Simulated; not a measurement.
Method: DFT PBE, scalar-relativistic, plane waves, PAW. Each cell gets a short relaxation within its symmetry: 420 eV, a coarse mesh through Γ, smearing of 0.2 eV, at most 16 steps to 0.08 eV/Å and 0.8 GPa. No spin polarisation. Energies are free energies per atom, good to about 0.1 eV/atom between metallic cells, end volumes are rough, and groups of ends are read at 0.1 Å.

Two unrelaxed guesses for Zr2Si4GePd:

A.

```xyz
8
Lattice="-3.3437 3.3437 2.8976 3.3437 -3.3437 2.8976 3.3437 3.3437 -2.8976" Properties=species:S:1:pos:R:3 pbc="T T T"
Zr    0.0000    3.3437    0.0000
Zr    3.3437    0.0000    0.0000
Si   -1.1451    1.1451    4.2339
Si    1.1451   -1.1451    4.2339
Si    2.1987    2.1987   -1.3363
Si    1.1451    1.1451    1.5612
Ge    0.0000    0.0000    2.8976
Pd    0.0000    0.0000    0.0000
```

B.

```xyz
8
Lattice="2.8673 0.0000 0.0000 0.0000 2.8673 0.0000 0.0000 0.0000 15.6938" Properties=species:S:1:pos:R:3 pbc="T T T"
Zr    0.0000    0.0000    7.8293
Zr    0.0000    0.0000   11.7804
Si    1.4337    1.4337    2.0060
Si    1.4337    1.4337    5.8645
Si    1.4337    1.4337    9.8008
Si    1.4337    1.4337   13.7211
Ge    0.0000    0.0000    3.9005
Pd    0.0000    0.0000    0.0258
```

Task: Which is lower as given, and which after relaxing?

Result: As given, B is lower by 0.32 eV/atom. Relaxed, A is lower by 0.15 eV/atom, so the order turns round. A goes from I-42m at 16.2 Å³/atom to I-42m at 16.6 Å³/atom and gains 0.58 eV/atom. B goes from P4mm at 16.1 Å³/atom to P4mm at 16.9 Å³/atom and gains 0.10 eV/atom. The closest pair in A goes from Si–Ge at 2.10 Å to Si–Pd at 2.52 Å. The closest pair in B goes from Si–Ge at 2.77 Å to Si–Pd at 2.61 Å. At the end: counting Pd, Si or Zr atoms around Ge (for each partner element, those within 1.25 times its shortest distance or 1.15 times the sum of covalent radii, where it is the nearest in units of that sum or under 1.3; a plus sign parts groups by distance over the sum of covalent radii; the shortest distance is added where it exceeds 1.18 times the sum of covalent radii), A has Ge 8+4 and B has Ge 8 from 2.8 Å.

Time and hardware: of two of the runs behind this (PBE cell relaxation; inputs of 8 atoms), the shorter took 29 s of wall time and the longer 68 s, on one thread of Intel Xeon Platinum 8488C (Sapphire Rapids). Launch command: `dft run input.yaml --threads 1 --pin off --max-ram 2560MiB --backend cpu --events-out ev --progress --plain --runs-dir out`. The hosts were shared, and the program was a development build.
